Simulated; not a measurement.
**LaF3 (Na3As type): a single-point run**

Wanted: a converged single-point run for LaF3 (Na3As type), and a check of what comes out. The structure is shown as the input types it.

Computed with an electronic-structure code (DFT PBE, scalar-relativistic, plane waves, PAW, unless a step's input says otherwise).

1 further run of the same task is left out (set aside as unsound or not needed).

## (1) The structure to begin with

It takes space group P6_3/mmc (No. 194, hexagonal). Conventional cell: a = 3.359 Å, b = 3.359 Å, c = 5.908 Å, α = 90.00°, β = 90.00°, γ = 120.00°. La (site symmetry -6m2) has 11 F at 1.94 to 2.19 Å as nearest neighbours. F (site symmetry -6m2) has 3 La at 1.94 Å as nearest neighbours. F (site symmetry 3m) is surrounded by 4 La at 1.94 to 2.19 Å.

Coordinates:

```cif
data_structure
_symmetry_space_group_name_H-M 'P 1'
_symmetry_Int_Tables_number 1
_cell_length_a 3.3585
_cell_length_b 3.3585
_cell_length_c 5.9077
_cell_angle_alpha 90.000
_cell_angle_beta 90.000
_cell_angle_gamma 120.000
_cell_volume 57.71
loop_
_atom_site_label
_atom_site_type_symbol
_atom_site_fract_x
_atom_site_fract_y
_atom_site_fract_z
_atom_site_occupancy
La1 La 0.33333 0.66667 0.25000 1
La2 La 0.66667 0.33333 0.75000 1
F1 F 0.00000 0.00000 0.25000 1
F2 F 0.00000 0.00000 0.75000 1
F3 F 0.33333 0.66667 0.92154 1
F4 F 0.66667 0.33333 0.42154 1
F5 F 0.66667 0.33333 0.07846 1
F6 F 0.33333 0.66667 0.57846 1
```

## (2) Input and run

Contents of input.yaml:

```yaml
crystal:
  lattice:
    - [3.35852001, 0.0, 0.0]
    - [-1.67926, 2.90856365, 0.0]
    - [0.0, 0.0, 5.90767403]
  atoms:
    - { symbol: La, position: [0.3333333333333, 0.6666666666667, 0.25] }
    - { symbol: La, position: [0.6666666666667, 0.3333333333333, 0.75] }
    - { symbol: F, position: [0.0, 0.0, 0.25] }
    - { symbol: F, position: [0.0, 0.0, 0.75] }
    - { symbol: F, position: [0.3333333333333, 0.6666666666667, 0.9215400707] }
    - { symbol: F, position: [0.6666666666667, 0.3333333333333, 0.4215400707] }
    - { symbol: F, position: [0.6666666666667, 0.3333333333333, 0.0784599293] }
    - { symbol: F, position: [0.3333333333333, 0.6666666666667, 0.5784599293] }
basis:
  ecutwfc: 420
  ecutrho_ratio: 4
kpoints:
  mp_grid: { grid: [8, 8, 4] }
hamiltonian:
  xc: pbe
scf:
  occupations: { method: gaussian, width: 0.05 }
  max_iter: 80
output:
  forces: true
  stress: true
```

Launch:

```sh
> dft run input.yaml --threads 4 --pin off --max-ram 8192MiB --backend cpu --events-out ev --progress --plain --runs-dir out
```

What happens when this is run?

This run ends as converged. It gives a pressure of 331 GPa and a largest force of 2.7 eV/Å, which is large; a structure far from rest gives such values too, whatever the setting.

The structure was scaled down until the atoms press into each other. The shortest distance in the input is 1.94 Å, between atoms 2 (La) and 4 (F).

What to do: use the intended lattice or bond lengths.

Cost: of two timed runs behind this (inputs of 8 atoms), the shorter took 1.3 s of wall time and the longer 23 s, on 4 threads of Arm Neoverse V1. Of these: PBE single point, 23 s. The hosts were shared with other jobs. The program was a development build.
